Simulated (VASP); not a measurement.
# AlGaP2 (ordered alloy on zincblende lattice), LDA single-point calculation: the unnamed code's output and VASP's

```
Al Ga P
1.0
     1.93255    1.11576    6.31133
    -1.93255    1.11576    6.31133
     0.00000   -2.23151    6.31133
Al Ga P
1 1 2
Direct
  0.00019 0.00019 0.00019
  0.49989 0.49989 0.49989
  0.37490 0.37490 0.37490
  0.87502 0.87502 0.87502
```

The unnamed code printed

```
SCF 1 converged in 7 iterations: F = -5673.776355 eV  dr2 = 5.36e-8
  greatest PAW one-centre occupation: 0.994 electrons in one spin orbital (limit 2), on the Ga atom at site 1 (counted from 0), in its partial waves of l = 2
NSCF: frozen V_eff on 9 k-points
SCF converged after 7 iterations
Free energy (F): -5673.776355 eV
Harris-Foulkes:  -5673.776355 eV  (|F-HF|=2.15e-8)
Internal energy: -5673.776355 eV  (E = F + TS)
E sigma→0 (E₀):  -5673.776355 eV
Fermi energy:    5.793615 eV
--- Per-component energies (eV) ---
  E_band       = -70.392865
  E_kinetic    = 280.317803
  E_local      = -2661.808822  (includes V_loc(G=0)·N_el)
  E_nonlocal   = 508.675705
  E_hartree    = 1223.630921
  E_xc         = -230.593275
  E_vxc        = -209.772026  (∫ρ·V_xc dr)
  E_paw        = -3436.668188  (= ΣΔE_a)
  E_vpaw       = -435.068657  (= ΣTr[D̂ρ^β])
  E_aug_tail   = -0.000113  (compensation charges beyond the density's cutoff)
  E_ewald      = -1359.349286
  E_core_change = 2.018899  (= ΣΔE_core)
  E_smearing   = -0.000000  (= −TS)
  E_closure    = -0.000000  (closes the sum)
  Σ components = -5673.776355   (vs F -5673.776355, Δ=0.00e0)
--- Forces (eV/Å), atoms counted from 1 ---
  atom   1  Al    -0.00000000    -0.00000000     0.00190251
  atom   2  Ga    -0.00000000    -0.00000000     0.00107235
  atom   3  P      0.00000000    -0.00000000     0.05306988
  atom   4  P     -0.00000000    -0.00000000    -0.05603835
  max |Σ_I F_I| component: 6.40e-6 eV/Å
--- Stress (GPa, compression-positive) ---
       -2.414442       0.000000       0.000000
        0.000000      -2.414442      -0.000000
        0.000000      -0.000000      -2.438303
  P = ⅓ Tr σ = -2.4224 GPa (-24.224 kbar)
--- Band table (eV; the first three rows and the last of 65) ---
  k-point 0: bands = ["-8.7156", "-8.6635", "-8.6635", "-8.5825", "-8.5825", "-6.2139", "-4.2974", "-0.3330", "4.8268", "4.8268", "5.7701", "5.7936", "5.7936", "7.4639", "8.5124", "9.9041", "9.9041", "9.9065"]
  k-point 1: bands = ["-8.7152", "-8.6675", "-8.6583", "-8.5854", "-8.5818", "-6.0412", "-4.1862", "-0.1989", "3.7922", "4.5765", "4.6375", "5.4458", "5.5329", "8.3934", "9.2051", "9.6715", "10.2651", "10.4210"]
  k-point 2: bands = ["-8.7219", "-8.6692", "-8.6466", "-8.5918", "-8.5789", "-5.5436", "-3.9053", "0.0725", "2.3517", "2.8461", "4.2683", "4.8005", "4.8426", "8.5118", "9.0440", "9.9467", "11.3696", "11.4136"]
  k-point 64: bands = ["-8.7164", "-8.6636", "-8.6636", "-8.5824", "-8.5824", "-5.6931", "-5.2585", "1.9262", "2.5342", "5.0829", "5.0829", "5.3754", "5.3754", "7.9830", "8.6984", "10.5648", "10.5648", "10.6831"]
```

The two codes use different PAW datasets and cutoffs. VASP's cell holds 26 valence electrons and the unnamed code's 26. LDA means the Perdew–Zunger form with relativistic exchange in VASP and the Perdew–Wang form in the unnamed code. The unnamed code's stress includes a Pulay correction; VASP's doesn't.

Q: What does VASP give for the same cell and level of theory?

A: gap between bands v and c 1.45 eV; least direct gap 1.69 eV; pressure -2.4 GPa; largest force 0.05 eV/Å.

From OUTCAR

```
k-points           NKPTS =     65   k-points in BZ     NKDIM =     65   number of bands    NBANDS=     21

   NELECT =      26.0000    total number of electrons

   dimension x,y,z NGX =    50 NGY =   50 NGZ =   50
   dimension x,y,z NGXF=   100 NGYF=  100 NGZF=  100

  energy-cutoff  :      520.00
  volume of cell :       81.65
      direct lattice vectors                 reciprocal lattice vectors
     1.932546943  1.115756498  6.311331073     0.258725927  0.149375484  0.052815061
    -1.932546943  1.115756498  6.311331073    -0.258725927  0.149375484  0.052815061
     0.000000000 -2.231512996  6.311331073     0.000000000 -0.298750968  0.052815061

 k-points in reciprocal lattice and weights: KPOINTS created by Atomic Simulation Env
   0.00000000  0.00000000  0.00000000       0.002
   0.12500000  0.00000000 -0.00000000       0.012
   0.25000000  0.00000000 -0.00000000       0.012
   0.37500000  0.00000000 -0.00000000       0.012
   0.50000000  0.00000000 -0.00000000       0.006
   0.12500000  0.12500000 -0.00000000       0.012
   0.25000000  0.12500000 -0.00000000       0.023
   0.37500000  0.12500000 -0.00000000       0.023
   ...

 E-fermi :   4.5157

 k-point     1 :       0.0000    0.0000    0.0000
  band No.  band energies     occupation
      1     -10.1037      2.00000
      2     -10.0524      2.00000
      3     -10.0524      2.00000
      4      -9.9713      2.00000
      5      -9.9713      2.00000
      6      -7.5725      2.00000
      7      -5.6532      2.00000
      8      -1.6971      2.00000
      9       3.4610      2.00000
     10       3.4610      2.00000
     11       4.4055      2.00000
     12       4.4283      2.00000
     13       4.4283      2.00000
     14       6.1161      0.00000
     15       7.1594      0.00000
     16       8.5410      0.00000
     17       8.5410      0.00000
     18       8.5430      0.00000
     19       9.0914      0.00000
     20       9.0914      0.00000
     21      12.4665      0.00000

 k-point     2 :       0.1250    0.0000   -0.0000
  band No.  band energies     occupation
      1     -10.1033      2.00000
      2     -10.0562      2.00000
      3     -10.0471      2.00000
      4      -9.9742      2.00000
      5      -9.9706      2.00000
      6      -7.3996      2.00000
      7      -5.5417      2.00000
      8      -1.5625      2.00000
      9       2.4268      2.00000
     10       3.2150      2.00000
     11       3.2713      2.00000
     12       4.0799      2.00000
     13       4.1678      2.00000
     14       7.0407      0.00000
     15       7.8488      0.00000
     16       8.3085      0.00000
     17       8.9044      0.00000
     18       9.0601      0.00000
     19       9.1578      0.00000
     20       9.6345      0.00000
     21      12.5306      0.00000

 k-point     3 :       0.2500    0.0000   -0.0000
  band No.  band energies     occupation
      1     -10.1099      2.00000
      2     -10.0579      2.00000
      3     -10.0355      2.00000
      4      -9.9806      2.00000
      5      -9.9677      2.00000
      6      -6.9015      2.00000
      7      -5.2603      2.00000
      8      -1.2889      2.00000
      9       0.9846      2.00000
     10       1.4843      2.00000
     11       2.9015      2.00000
     12       3.4337      2.00000
     13       3.4770      2.00000
     14       7.1507      0.00000
     15       7.6817      0.00000
     16       8.5889      0.00000
     17      10.0138      0.00000
     18      10.0572      0.00000
     19      10.3059      0.00000
     20      10.9803      0.00000
     21      11.6768      0.00000

 k-point     4 :       0.3750    0.0000   -0.0000
  band No.  band energies     occupation
      1     -10.1235      2.00000
      2     -10.0525      2.00000
      3     -10.0259      2.00000
      4      -9.9862      2.00000
      5      -9.9626      2.00000
      6      -6.1571      2.00000
      7      -5.0490      2.00000
      8      -1.4146      2.00000
      9       0.0045      2.00000
     10       0.6727      2.00000
     11       2.4991      2.00000
     12       2.6281      2.00000
     13       2.9118      2.00000
     14       6.8549      0.00000
     15       7.2830      0.00000
     16       9.0041      0.00000
     17      10.0830      0.00000
     18      10.3291      0.00000
     19      10.8074      0.00000
     20      11.9092      0.00000
     21      11.9352      0.00000

 ...

  Total       -1.1987781     -1.1987781     -1.2105027     -0.0000000      0.0000000      0.0000000
  in kB      -23.5221873    -23.5221873    -23.7522436     -0.0000000      0.0000000      0.0000000
  external PRESSURE =     -23.5988727 kB  Pullay stress =       0.0000000 kB

 POSITION                                       TOTAL-FORCE (eV/Angst)
 -----------------------------------------------------------------------------------
      0.00000     -0.00000      0.00353         0.000000     -0.000000      0.001512
      0.00000     -0.00000      9.46488         0.000000     -0.000000      0.001024
      0.00000     -0.00000      7.09844         0.000000     -0.000000      0.050543
      0.00000     -0.00000     16.56764         0.000000      0.000000     -0.053078
 -----------------------------------------------------------------------------------
    total drift:                               -0.000000      0.000000      0.000196

  FREE ENERGIE OF THE ION-ELECTRON SYSTEM (eV)
  ---------------------------------------------------
  free  energy   TOTEN  =       -21.8337592195 eV

  energy  without entropy=      -21.8337592195  energy(sigma->0) =      -21.83375922
```

The LDA single point behind this (4 atoms in its input) took 2.4 min (wall time) on one MPI rank of Intel Xeon 6975P-C. The command was `mpirun -np 1 vasp_std`. The host was shared, so the time is rough.
